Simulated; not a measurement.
# How well defined is a computed U? EuGa₂ by linear response

```cif
data_structure
_symmetry_space_group_name_H-M 'P 1'
_symmetry_Int_Tables_number 1
_cell_length_a 4.3030
_cell_length_b 4.3030
_cell_length_c 4.6087
_cell_angle_alpha 90.000
_cell_angle_beta 90.000
_cell_angle_gamma 120.000
_cell_volume 73.90
loop_
_atom_site_label
_atom_site_type_symbol
_atom_site_fract_x
_atom_site_fract_y
_atom_site_fract_z
_atom_site_occupancy
Eu1 Eu 0.00000 0.00000 0.00000 1
Ga1 Ga 0.33333 0.66667 0.50000 1
Ga2 Ga 0.66667 0.33333 0.50000 1
```

Plane waves and PAW, scalar-relativistic (no spin–orbit coupling), 8×8×6 or 9×9×6 k-mesh, space group P6/mmm; spin: collinear, parallel start. U acts on the Eu 4f shell and is computed by perturbation theory on the q mesh given, once.

Problem. Which U does each protocol give?

Solution. 
| k-mesh | functional | mode | start | q mesh | projectors | cutoff (eV) | U (eV) | occupation in the last response cycle | gap with U | largest moment with U (μB) |
| --- | --- | --- | --- | --- | --- | --- | --- | --- | --- | --- |
| 8×8×6 | PBE | one shot | U = 0 | 2×2×2 | all electron orthogonalised atomic | 420 | Eu 4f: 6.45 | 6.78 | zero (metallic on this mesh) | 6.97 |
| 9×9×6 | PBE | one shot | U = 0 | 3×3×3 | all electron orthogonalised atomic | 420 | Eu 4f: 6.47 | 6.78 | zero (metallic on this mesh) | 6.96 |
| 8×8×6 | PBE | one shot | U = 0 | 2×2×2 | orthogonalised atomic | 420 | Eu 4f: 7.33 | 6.77 | zero (metallic on this mesh) | 6.98 |

U is the difference of the inverse responses of the shell's occupation to a shift of its level, χ0⁻¹ − χ⁻¹. For the run that gives 6.47 eV: 1/(-1.183) − 1/(-0.1366) = -0.85 + 7.32 = 6.47 eV. χ0 is the response at fixed potentials; the self-consistent χ is smaller in size, because the electrons' repulsion opposes the change. With all else alike, changing the projectors from all electron orthogonalised atomic to orthogonalised atomic moves U by +0.88 eV. The values for Eu 4f spread over 0.9 eV, so a U holds for its own projectors and protocol alone. Of 5 runs of this kind 2 are left out: 1 didn't converge, 1 is in doubt (a U out of range, a response too weak to invert, a state that may not be the lowest or a known fault).

Caveats: filled bands differ between k-points; near a full or half-full shell U depends strongly on the state from which it is measured; only parallel moments were run, and the real order may differ; the cell was built on a prototype listed for this compound, which may not be its ambient form; the q mesh was changed only together with the k-mesh, which moved U by 0.02 eV.

Run times: 3 timed runs behind this (inputs of 3 atoms) needed 64 s to 2.8 min of wall time each, on 4 threads of Arm Neoverse V2. Launch command: `dft run input.yaml --threads 4 --pin off --max-ram 6144MiB --backend cpu --events-out ev --progress --plain --runs-dir out`. The hosts were shared, so the times are rough. The program was a development build.
